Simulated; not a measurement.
All numbers below come from DFT PBE, scalar-relativistic, plane waves, PAW. All cells share a 420 eV cutoff and Γ-centred k meshes spaced about 0.3 Å⁻¹ or finer (0.25 for metals, 2π included). No spin polarisation.

Temperature and zero-point effects are left out.

Two forms of BeSe were relaxed alike.

A. Space group P6_3mc (No. 186), hexagonal, a = 3.652 Å, c = 6.018 Å. Around Be lie 4 Se at 2.24–2.25 Å; Se is surrounded by 4 Be at 2.24–2.25 Å.

B. Space group Pnma (No. 62), orthorhombic, a = 6.479 Å, b = 3.711 Å, c = 6.357 Å. Be is surrounded by 4 Se at 2.22–2.28 Å and 2 Be at 2.88 Å; Se is surrounded by 4 Be at 2.22–2.28 Å.

Question: Which is lower in energy, and by how much?

Answer: A is lower, by 97 meV/atom. A has the wurtzite type, space group P6_3mc (No. 186), 17.4 Å³/atom and a gap of 3.33 eV on its mesh; B has space group Pnma (No. 62), 19.1 Å³/atom and a gap of 3.42 eV. The denser one is the lower, and pressure would at first widen the difference. Both come from trial cells of a structure search. The part of the Crystallography Open Database at hand lists BeSe in space group No. 216, which no cell shown has.

Kohn–Sham gaps at this level usually fall short of measured ones. With atoms moved at random, A came back. B had no clear such test and can be a saddle point.

Time and hardware: of two of the runs behind this (PBE cell relaxation; inputs of 4 to 8 atoms), the shorter took 12 s of wall time and the longer 2 min, on one thread of Intel Xeon Platinum 8259CL (Skylake/Cascade Lake). Launch command: `dft run input.yaml --threads 1 --pin off --max-ram 2560MiB --backend cpu --events-out ev --progress --plain --runs-dir out`. The hosts were shared, and the program was a development build.
